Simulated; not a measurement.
**Formation energy of ScGa₃ in the AuCu3-type structure**

Method: PBE with spin–orbit coupling; two-component spinors; PAW, 420 eV, Γ-centred 8×8×8 mesh, 0.05 eV Gaussian smearing; PAW files: the program's generated set soft_2.

The start was a prototype's sites filled with these elements; the Crystallography Open Database holds the compound in this structure.

Symmetry: Pm-3m, No. 221, cubic system. The conventional cell has a = 4.124 Å, b = 4.124 Å, c = 4.124 Å, α = 90.00°, β = 90.00°, γ = 90.00°. Around Sc (site symmetry m-3m) lie 12 Ga at 2.92 Å. Around Ga (site symmetry 4/mmm) lie 4 Sc at 2.92 Å and 8 Ga at 2.92 Å. (Shells end 15 % past the nearest neighbour.)

The elements were computed in their standard states with the same datasets, cutoff and functional. Total energies depend on the potentials used, so only differences within one code and one set of settings carry meaning.

Energy of the relaxed cell (4 atoms, smearing extrapolated to zero): -13487.155 eV. Elements, in eV/atom: Sc -2135.861, Ga -3783.100.

Problem. What is the formation energy?

Solution. [-13487.155 − (1 × -2135.861 + 3 × -3783.100)] / 4 = -0.50 eV/atom, or -48 kJ per mole of atoms.

The value is for 0 K, without zero-point energy. A negative value shows stability against the elements alone, not against other compounds or structures.

Run time: the run behind this (4 atoms in its input, 3 SCF iterations) took 77 s of wall time on 4 threads of Arm Neoverse V1, with a peak memory of 1.1 GiB. Launch command: `dft run input.yaml --threads 4 --pin off --max-ram 7168MiB --backend cpu --events-out ev --progress --plain --runs-dir out`. The host was shared, so the time is rough. The program was a development build.
